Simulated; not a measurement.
# What strain does to BAs (zincblende)

BAs built on the zincblende prototype, relaxed with r2SCAN. The symmetry is F-43m (No. 216, cubic); conventional cell a = 4.784 Å, 13.68 Å³ an atom. B has 4 As at 2.07 Å; As has 4 B at 2.07 Å.

The axes x, y and z are those of this cell:
```yaml
crystal:
  lattice:
    - [0.00000, 2.39187, 2.39187]
    - [2.39187, 0.00000, 2.39187]
    - [2.39187, 2.39187, 0.00000]
  atoms:
    - { symbol: B, position: [0.00000, 0.00000, 0.00000] }
    - { symbol: As, position: [0.25000, 0.25000, 0.25000] }
```

Unstrained: With PBE the valence top lies at Γ and the conduction bottom at Γ–X (0.80 of the way from Γ), 1.188 eV higher; the smallest vertical gap, at Γ, is 3.276 eV. r2SCAN gives an indirect gap of 1.375 eV, from Γ to Γ–X (0.80 of the way from Γ); the least direct gap is 3.437 eV at Γ. HSE06 gives an indirect gap of 1.833 eV, from Γ to Γ–X (0.80 of the way from Γ); the least direct gap is 4.112 eV at Γ. Meshes: PBE 10×10×10, r2SCAN 10×10×10, HSE06 6×6×6. Strains are changes of length per length, and xy shears are angles. After each strain the atoms were relaxed again with r2SCAN within the symmetry that the strain leaves, so tilts or polar shifts that break it weren't tested; points keep the names that they have in the unstrained zone. No spin polarisation and no zero-point or thermal motion.

Changes of the least gap in eV (an overlap counts as a negative gap):
```json
{"strain": "epitaxial -5.09 % in the xy plane, free normal strain +2.35 %", "volume change (%)": "-7.8", "space group": "I-4m2", "PBE": "-0.684", "r2SCAN": "–", "HSE06": "-0.712", "energy rise, r2SCAN (meV/atom)": "–"}
{"strain": "epitaxial +1.22 % in the plane normal to [111], free normal strain -0.24 %", "volume change (%)": "+2.2", "space group": "R3m", "PBE": "-0.047", "r2SCAN": "–", "HSE06": "-0.049", "energy rise, r2SCAN (meV/atom)": "–"}
{"strain": "xy shear, engineering strain (angle) -2.87 %", "volume change (%)": "0.0", "space group": "Imm2", "PBE": "-0.182", "r2SCAN": "-0.191", "HSE06": "-0.187", "energy rise, r2SCAN (meV/atom)": "5.5"}
```

Epitaxial -5.09 % in the xy plane, free normal strain +2.35 %. HSE06: the gap goes from 1.833 to 1.121 eV (-0.712 eV); the edges go from Γ → Γ–X (0.80) to Γ → Γ–X (0.81); with HSE06 the top three valence levels at Γ, degenerate before, become 2+1 from the top over 885 meV. Stress change with PBE, compression positive: xx +19.56, yy +19.56, zz +0.91 GPa.

Epitaxial +1.22 % in the plane normal to [111], free normal strain -0.24 %. HSE06: the gap goes from 1.833 to 1.784 eV (-0.049 eV); with HSE06 the top three valence levels at Γ, degenerate before, become 1+2 from the top over 93 meV. Stress change with PBE, compression positive: xx -2.91, yy -2.91, zz -2.91, xy +1.40, xz +1.40, yz +1.40 GPa.

Xy shear, engineering strain (angle) -2.87 %. HSE06: the gap goes from 1.833 to 1.646 eV (-0.187 eV); the edges go from Γ → Γ–X (0.80) to Γ → Γ–X (0.84); with r2SCAN the top three valence levels at Γ, degenerate before, become 1+1+1 from the top over 222 meV. Stress change with r2SCAN, compression positive: xx +0.15, yy +0.15, zz -0.01, xy +4.53 GPa.

Spin-orbit coupling is left out.

Where an edge lies off the special points, it is a point of the mesh or the k point where a search put PBE's edge or least direct gap, reused for the other functionals, whose own edges may lie a little apart.

The meshes of the hybrids are coarse, so their gaps aren't converged to the digits shown.

The splittings at Γ are without spin-orbit coupling, which regroups them where it is of like size or larger.

Wall times with 2 atoms in the input: PBE single point (4 runs), 1.9 to 3.7 s each; r2SCAN single point (2 runs), 6.4 to 7.4 s each; HSE06 single point (4 runs), 31 to 53 s each. They ran on 2 to 4 threads (processor not recorded). The times give a sense of scale, and aren't a controlled comparison. The program was a development build.
